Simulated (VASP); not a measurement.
The system is CsGeI3.

```
CELL_PARAMETERS angstrom
5.94520 0.00000 0.00000
0.00000 5.94520 0.00000
0.00000 0.00000 5.94520
ATOMIC_POSITIONS crystal
Ge 0.00000 0.00000 0.00000
Cs 0.50000 0.50000 0.50000
I 0.50000 0.00000 0.00000
I 0.00000 0.50000 0.00000
I 0.00000 0.00000 0.50000
```

The cell was built by a generator and needn't be a form met in nature.

Base run:

* Program: VASP 6.6.1
* Functional: revPBE
* Potentials or basis: VASP PAW PBE potentials, release 64 (Ge_d, Cs_sv, I)
* Cutoff: 520 eV
* k mesh: 3 × 3 × 3
* Occupations: fermi-dirac, width 0.0872 eV
* Spin: no spin polarisation

Its results: band gap on the k mesh 3.14 eV, direct; pressure 1.1 GPa.

The run is repeated on the same cell with these changes: functional from revPBE to PBE; further incar settings from ALGO = Normal; EDIFF = 1e-06; NBANDS = 30 to ALGO = Fast; EDIFF = 1e-06; NBANDS = 30. What comes out?

Band gap on the k mesh 3.11 eV, direct; pressure 0.1 GPa.

Caveats: spin-orbit coupling is left out, which moves the levels of the heavy elements; an odd mesh through Γ misses points on the zone boundary, where band edges often lie; the PAW data sets were made with another functional, which shifts forces and pressure a little (some runs).

Wall times with 5 atoms in the input: revPBE single point, 30 s; PBE single point, 30 s. They ran on one MPI rank of Intel Xeon Platinum 8488C (Sapphire Rapids). Launch command: `mpirun -np 1 vasp_std > vasp.out`. The times give a sense of scale, and aren't a controlled comparison. The hosts were shared with other jobs, which can slow a run.
